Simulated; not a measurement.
All numbers below come from an electronic-structure code, DFT PBE, scalar-relativistic, plane waves, PAW, and for the lanthanide a 4f-in-core norm-conserving potential. All cells share a 660 eV cutoff and Γ-centred k meshes spaced at most about 0.3 Å⁻¹ (about 0.25 or finer for metals, 2π included). No spin polarisation.

These are static total energies at zero pressure.

Compare these two cells of Pr3F, each relaxed at this level.

1.

Space group Pm-3m (No. 221). a = 4.878 Å, b = 4.878 Å, c = 4.878 Å, α = 90.00°, β = 90.00°, γ = 90.00°
```json
{"atom": "Pr", "site": "3c", "symmetry": "4/mm.m", "x": "0.0000", "y": "0.5000", "z": "0.5000"}
{"atom": "F", "site": "1a", "symmetry": "m-3m", "x": "0.0000", "y": "0.0000", "z": "0.0000"}
```

2.

Space group Pm-3n (No. 223). a = 6.222 Å, b = 6.222 Å, c = 6.222 Å, α = 90.00°, β = 90.00°, γ = 90.00°
```tsv
atom	site	symmetry	x	y	z
Pr	6c	-4m.2	0.2500	0.0000	0.5000
F	2a	m-3.	0.0000	0.0000	0.0000
```

Question: Which form is favoured at zero pressure, and by what margin per atom?

Answer: Cell 2 is lower, by 68 meV/atom. Cell 1 has space group Pm-3m (No. 221), 29.0 Å³/atom and no gap on its mesh; cell 2 has space group Pm-3n (No. 223), 30.1 Å³/atom and no gap. Counting Pr atoms around F (those within 1.25 times the shortest such distance or 1.15 times the sum of covalent radii, 1.27 where that leaves under three; the shortest distance is added where it exceeds 1.18 times the sum of covalent radii), cell 1 has F 12 from 3.4 Å and cell 2 has F 12 from 3.5 Å. The lower one is the more open, so pressure narrows the difference. In cell 1, around Pr lie 4 F at 3.45 Å and 8 Pr at 3.45 Å; F has 12 Pr at 3.45 Å. In cell 2, Pr is surrounded by 2 Pr at 3.11 Å, 4 F at 3.48 Å and 8 Pr at 3.81 Å; F has 12 Pr at 3.48 Å. Both come from invented guesses. The lowest form computed isn't among them: it has space group P6_3/mmc (No. 194), 30.7 Å³/atom and lies 0.34 eV/atom below the best shown.

Cells relaxed within their symmetry can be saddle points. Some types were kept out of the candidates beforehand, so the set may lack a known form.

The lanthanide is trivalent by construction, without f bands, f moments or other valences.
